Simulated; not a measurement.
# zincblende-structured ThSb

Method: HSE06, scalar-relativistic; no spin polarisation; PAW, 420 eV, Γ-centred 6×6×6 mesh, 0.05 eV Gaussian smearing; PAW files: the program's generated set soft_2.

```yaml
crystal:
  lattice:
    - [0.00000, 3.52672, 3.52672]
    - [3.52672, 0.00000, 3.52672]
    - [3.52672, 3.52672, 0.00000]
  atoms:
    - { symbol: Th, position: [0.00000, 0.00000, 0.00000] }
    - { symbol: Sb, position: [0.25000, 0.25000, 0.25000] }
```

The start was a prototype's sites filled with these elements. The Crystallography Open Database lists the compound in space group Fm-3m (rock salt), so this is a trial structure.

The cell above was scaled in volume, its shape and atoms being fixed by the lattice's symmetry. Energies are counted from the cell above.

The volume is at zero pressure for this level.

```
V (Å³/atom)  ΔE (meV/atom)  P from the stress (GPa)
     42.110          12.06                     2.27
     42.987           2.91                     1.08
     43.864           0.00                     0.00
     44.742           2.72                    -0.98
     45.619          10.55                    -1.86
```

Question: Do the energies and the pressures agree? Compare −ΔE/ΔV between neighbouring points (1 meV/Å³ = 0.1602 GPa) with the mean of their pressures.

Answer: 
| interval (Å³/atom) | −ΔE/ΔV (GPa) | mean P (GPa) |
| --- | --- | --- |
| 42.11 to 42.99 | 1.7 | 1.7 |
| 42.99 to 43.86 | 0.5 | 0.5 |
| 43.86 to 44.74 | -0.5 | -0.5 |
| 44.74 to 45.62 | -1.4 | -1.4 |
They differ by 0.01 GPa at most.

Question: What do the two routes give for V0, B0 and B0′?

Answer: A third-order Birch–Murnaghan fit of the energies: V0 = 43.86 Å³/atom, B0 = 51 GPa, B0′ = 4.0. A polynomial of P in ln V, with B = −dP/d ln V at P = 0: V0 = 43.86 Å³/atom, B0 = 51 GPa, B0′ = 4.0.

B0·V0 = 51.4 GPa × 43.86 Å³ = 14.08 eV/atom sets the scale: near the minimum ΔE ≈ ½ B0 V0 x², with x = V/V0 − 1, and a pressure of 0.5 GPa squeezes the volume by about 1 %. At the ends of the curve: x = −4.0 % predicts 11.3 meV/atom and the run gives 12.1; x = +4.0 % predicts 11.3 meV/atom and the run gives 10.5. Compression costs more and expansion less than the parabola says, since the crystal stiffens as it shrinks; B0′ measures that.

Scalar-relativistic only: spin–orbit splittings of the heavy atoms' levels are missing. The cell is a metal with an odd number of electrons, and spin polarisation wasn't tried. Pressures of hybrids are less tightly converged. For a metal under a hybrid functional this mesh is coarse.

Run times: 5 of the runs behind this (HSE06 single point; inputs of 2 atoms) needed 22 s to 2.2 min of wall time each (median 26 s), on 4 threads (processor not recorded). The program was a development build.
